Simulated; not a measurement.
Method: DFT PBE, scalar-relativistic, plane waves, PAW. All cells share a 420 eV cutoff and Γ-centred k meshes spaced at most about 0.3 Å⁻¹ (about 0.25 or finer for metals, 2π included). No spin polarisation.

These are static total energies at zero pressure.

Compare these two cells of SiP5, each relaxed at this level.

A.

```yaml
crystal:
  lattice:
    - [3.43913, 0.00000, 0.00000]
    - [-1.71956, 2.97837, 0.00000]
    - [0.00000, 0.00000, 25.26648]
  atoms:
    - { symbol: Si, position: [0.00000, 0.00000, 0.95351] }
    - { symbol: Si, position: [0.00000, 0.00000, 0.04649] }
    - { symbol: P, position: [0.66667, 0.33333, 0.91195] }
    - { symbol: P, position: [0.33333, 0.66667, 0.08805] }
    - { symbol: P, position: [0.33333, 0.66667, 0.73838] }
    - { symbol: P, position: [0.00000, 0.00000, 0.69249] }
    - { symbol: P, position: [0.66667, 0.33333, 0.26162] }
    - { symbol: P, position: [0.00000, 0.00000, 0.30751] }
    - { symbol: P, position: [0.66667, 0.33333, 0.61796] }
    - { symbol: P, position: [0.33333, 0.66667, 0.57201] }
    - { symbol: P, position: [0.33333, 0.66667, 0.38204] }
    - { symbol: P, position: [0.66667, 0.33333, 0.42799] }
```

B.

```yaml
crystal:
  lattice:
    - [3.45141, 0.00000, 0.00000]
    - [-1.72571, 2.98901, 0.00000]
    - [0.00000, 0.00000, 9.80829]
  atoms:
    - { symbol: Si, position: [0.00000, 0.00000, 0.23596] }
    - { symbol: P, position: [0.33333, 0.66667, 0.43655] }
    - { symbol: P, position: [0.66667, 0.33333, 0.55712] }
    - { symbol: P, position: [0.66667, 0.33333, 0.12449] }
    - { symbol: P, position: [0.00000, 0.00000, 0.76321] }
    - { symbol: P, position: [0.33333, 0.66667, 0.88267] }
```

Task: Which would you expect to be lower, and how large is the difference?

Result: A is lower, by 56 meV/atom. A has space group P-3m1 (No. 164), 21.6 Å³/atom and no gap on its mesh; B has space group P3m1 (No. 156), 16.9 Å³/atom and no gap. Counting P atoms around Si (those within 1.25 times the shortest such distance or 1.15 times the sum of covalent radii, 1.27 where that leaves under three; a plus sign parts nearer from farther groups), A has Si 3 and B has Si 3+3. A holds Si–Si pairs (shortest 2.35 Å) and P–P nets (shortest 2.30 Å); B holds P–P nets (shortest 2.31 Å). Both come from invented guesses.

Weakly bound directions are ill-defined at this level, which has no dispersion term (P-3m1, P3m1), and this can change margins and order among such cells. In P3m1 an odd number of electrons in the primitive cell allows no gap without spin; a larger cell or a magnetic state could open one. Cells relaxed within their symmetry can be saddle points.
